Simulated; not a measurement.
What a trial cell of InAs relaxes into

The calculation used DFT PBE+D3(BJ), scalar-relativistic, plane waves, PAW. Cutoff 420 eV, Gaussian smearing, Γ-centred meshes. Cell and atoms relax on a converged mesh. In metals the finer mesh still leaves noise of several meV/atom or more. The steps can't lower the symmetry of their start. No spin polarisation.

Recipe of this trial structure of InAs: sheets of the CuTe type stacked in turn (P6_3/mmc, No. 194) (elements of the layers in order: InAs (CuTe type), InAs (CuTe type)). A sheet's type names the database crystal that the layer was cut from.

```yaml
crystal:
  lattice:
    - [4.31133, 0.00000, 0.00000]
    - [-2.15567, 3.73372, 0.00000]
    - [0.00000, 0.00000, 7.56000]
  atoms:
    - { symbol: In, position: [0.00000, 0.00000, 0.75000] }
    - { symbol: In, position: [0.00000, 0.00000, 0.25000] }
    - { symbol: As, position: [0.66667, 0.33333, 0.75000] }
    - { symbol: As, position: [0.33333, 0.66667, 0.25000] }
```

The zero of energy is the elements' standard structures at the same level; no fitted shifts are applied.

Task: Describe the relaxed structure.

Result: The symmetry stays P6_3/mmc (No. 194). The volume per atom shrinks by 4.1 %, from 30.4 to 29.2 Å³. The shortest distance goes from 2.49 Å (In–As) to 2.57 Å (In–As). The ratio c/a of the conventional cell changes by a factor of 0.87. Conventional cell: a = 4.453 Å, c = 6.795 Å. In is surrounded by 3 As at 2.57 Å; As is surrounded by 3 In at 2.57 Å.

```cif
data_structure
_symmetry_space_group_name_H-M 'P 1'
_symmetry_Int_Tables_number 1
_cell_length_a 4.4531
_cell_length_b 4.4531
_cell_length_c 6.7951
_cell_angle_alpha 90.000
_cell_angle_beta 90.000
_cell_angle_gamma 120.000
_cell_volume 116.69
loop_
_atom_site_label
_atom_site_type_symbol
_atom_site_fract_x
_atom_site_fract_y
_atom_site_fract_z
_atom_site_occupancy
In1 In 0.00000 0.00000 0.75000 1
In2 In 0.00000 0.00000 0.25000 1
As1 As 0.66667 0.33333 0.75000 1
As2 As 0.33333 0.66667 0.25000 1
```

Task: How does it come out in energy, and is it a metal?

Result: The formation energy is +0.32 eV/atom and the gap on the 12×12×8 mesh of the 4-atom cell is 0 eV (a metal).

The separate elements lie lower, so it is unstable against them.

The last run used Gaussian smearing of 0.10 eV. Symmetry constrained the relaxation, so the result can be a saddle point. In all, the 3 runs took 6.8 min on 1 thread of Arm Neoverse N1, on a shared host.
